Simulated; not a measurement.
All numbers below come from DFT PBE, scalar-relativistic, plane waves, PAW. Settings: cutoff 420 eV, Γ-centred meshes spaced at most about 0.3 Å⁻¹, and about 0.25 Å⁻¹ or finer for metals (2π included), Gaussian smearing. Spin is collinear in cells that carry moments; the others ran without spin or lost their moments.

All energies are static (0 K, no zero-point motion).

Problem. Order these relaxed structures of Al3VF by energy, lowest first, with the energy over the lowest of them.
1. (no moments) Space group P4/mmm (No. 123), tetragonal, a = 5.156 Å, c = 3.386 Å. Al on a site of symmetry mmm is surrounded by 2 Al at 2.58 Å, 4 F at 3.08 Å and 4 V at 3.08 Å; Al on a site of symmetry 4/mmm is surrounded by 2 F at 1.69 Å and 4 Al at 2.58 Å; around V lie 8 Al at 3.08 Å, 2 V at 3.39 Å and 4 F at 3.65 Å; F is surrounded by 2 Al at 1.69 Å, 8 Al at 3.08 Å, 2 F at 3.39 Å and 4 V at 3.65 Å.
2. (no moments) Space group P4mm (No. 99), tetragonal, a = 4.631 Å, c = 5.152 Å. Al on a site of symmetry 2mm is surrounded by 2 F at 2.35 Å, 2 V at 2.54 Å and 2 Al at 2.75 Å; around Al on a site of symmetry 4mm lie 2 V at 2.52–2.63 Å and 4 Al at 2.75 Å; V has 6 Al at 2.52–2.63 Å; F is surrounded by 4 Al at 2.35 Å.
3. (parallel moments up to 2.0 μB) Space group Immm (No. 71), orthorhombic, a = 4.779 Å, b = 4.965 Å, c = 6.440 Å. Al on a site of symmetry mm2 has 1 F at 1.95 Å, 1 Al at 2.53 Å, 2 Al at 2.70 Å and 2 V at 2.79 Å; Al on a site of symmetry mmm is surrounded by 2 F at 2.48 Å and 4 Al at 2.70 Å; V has 2 F at 2.39 Å and 4 Al at 2.79 Å; F has 2 Al at 1.95 Å, 2 V at 2.39 Å and 2 Al at 2.48 Å.
4. (parallel moments up to 2.4 μB) Space group Pm-3m (No. 221), cubic, a = 4.969 Å. Al is surrounded by 2 V at 2.48 Å, 4 F at 3.51 Å and 8 Al at 3.51 Å; V has 6 Al at 2.48 Å; F is surrounded by 12 Al at 3.51 Å (long contacts).

Solution. 3 (0 meV/atom), 2 (281 meV/atom), 1 (403 meV/atom), 4 (694 meV/atom). Forms: cell 3 Immm; cell 2 P4mm; cell 1 P4/mmm; cell 4 antiperovskite type, Pm-3m. Counting Al or V atoms around F (for each partner element, those within 1.25 times its shortest distance or 1.15 times the sum of covalent radii, where it is the nearest in units of that sum or under 1.3; the shortest distance is added where it is long for a bond): cell 3 has F 4; cell 2 has F 4 from 2.3 Å; cell 1 has F 2; cell 4 has F 12 from 3.5 Å. All come from invented guesses.

No Hubbard U is applied to the 3d shell of V. Another magnetic order may lie lower. Cells relaxed within their symmetry can be saddle points. Some structure types and database cells were kept out of the candidates from the start, so a known form may be missing.
